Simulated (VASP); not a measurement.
# MgO: GW0, energies updated in G on LDA, bands on a path

MgO, Fm-3m (no. 225), 2 atoms in the cell. LDA, GW bands on a path; PAW potentials Mg_GW, O_GW (LDA set).

GW scheme: evGW0; Iterations: 3; Orbital cutoff (eV): 500; Response cutoff (eV): 160; Empty bands, in units of the plane waves under the response cutoff: 1; Frequency points: 96.

## Input

INCAR.step1:
```
PREC = Accurate ; ENCUT = 500
ISMEAR = 0 ; SIGMA = 0.05
LASPH = True ; LREAL = False
GGA = CA ; ALGO = Normal
EDIFF = 1E-8 ; NELM = 150
LWAVE = True ; LCHARG = False
KPAR = 4
```

INCAR.step2, as INCAR.step1 but for:
```
- ALGO = Normal
- NELM = 150
+ ALGO = Exact
+ NELM = 1
+ ISTART = 1
+ NBANDS = 88
+ LOPTICS = True
```

INCAR.step3:
```
PREC = Accurate ; ENCUT = 500
ISMEAR = 0 ; SIGMA = 0.05
LASPH = True ; LREAL = False
GGA = CA ; ALGO = EVGW0
NBANDS = 88 ; NBANDSGW = 12
ENCUTGW = 160 ; NOMEGA = 96
PRECFOCK = Fast ; ISTART = 1
LWAVE = False ; LCHARG = False
NELMGW = 3 ; OMEGAMAX = 20
KPAR = 4
```

KPOINTS:
```
k-points
0
Gamma
  6 6 6
```

KPOINTS_OPT:
```
path GXWKGLUWLK,UX
12
line-mode
reciprocal
 0.0000000000  0.0000000000  0.0000000000  G
 0.5000000000  0.0000000000  0.5000000000  X

 0.5000000000  0.0000000000  0.5000000000  X
 0.5000000000  0.2500000000  0.7500000000  W

 0.5000000000  0.2500000000  0.7500000000  W
 0.3750000000  0.3750000000  0.7500000000  K

 0.3750000000  0.3750000000  0.7500000000  K
 0.0000000000  0.0000000000  0.0000000000  G

 0.0000000000  0.0000000000  0.0000000000  G
 0.5000000000  0.5000000000  0.5000000000  L

 0.5000000000  0.5000000000  0.5000000000  L
 0.6250000000  0.2500000000  0.6250000000  U

 0.6250000000  0.2500000000  0.6250000000  U
 0.5000000000  0.2500000000  0.7500000000  W

 0.5000000000  0.2500000000  0.7500000000  W
 0.5000000000  0.5000000000  0.5000000000  L

 0.5000000000  0.5000000000  0.5000000000  L
 0.3750000000  0.3750000000  0.7500000000  K

 0.6250000000  0.2500000000  0.6250000000  U
 0.5000000000  0.0000000000  0.5000000000  X
```

POSCAR:
```
MgO
1.0
    0.0000000000      2.0970013927      2.0970013927
    2.0970013927      0.0000000000      2.0970013927
    2.0970013927      2.0970013927      0.0000000000
Mg O
1 1
Direct
    0.0000000000      0.0000000000      0.0000000000
    0.5000000000      0.5000000000      0.5000000000
```

Commands (each step's output is kept before the next begins):
```
cat potpaw_LDA.64/Mg_GW/POTCAR potpaw_LDA.64/O_GW/POTCAR > POTCAR
cp INCAR.step1 INCAR
mpirun -np 4 vasp_std > vasp.out
rm KPOINTS_OPT
cp INCAR.step2 INCAR
mpirun -np 4 vasp_std > vasp.out
cp INCAR.step3 INCAR
mpirun -np 4 vasp_std > vasp.out
```

## Result

- Quasiparticle gap on the path (eV): 7.93
- Starting gap on the path (eV): 4.79
- Direct quasiparticle gap on the path (eV): 7.93
- Direct starting gap on the path (eV): 4.79
- Correction of the gap between the band edges on the mesh (eV): 3.15
- Shift of the valence top (eV): -1.45
- Shift of the conduction bottom (eV): 1.69

Band edges at the points of the path that lie on the mesh, from the valence top (eV):

| point | highest filled, start | highest filled, quasiparticle | lowest empty, start | lowest empty, quasiparticle |
|---|---|---|---|---|
| G | 0.00 | 0.00 | 4.79 | 7.93 |
| X | -1.39 | -1.64 | 8.91 | 12.07 |
| L | -0.68 | -0.79 | 7.82 | 11.04 |

The bands on the path are those of LDA moved by quasiparticle shifts. At path points that lie on the mesh the shifts are the computed ones, and between them they are interpolated.

Limits: the gap still moves in the last iteration.

VASP 6.6.1 took 122 s on 4 cores (Intel Xeon 6975P-C (Granite Rapids)), a shared host.
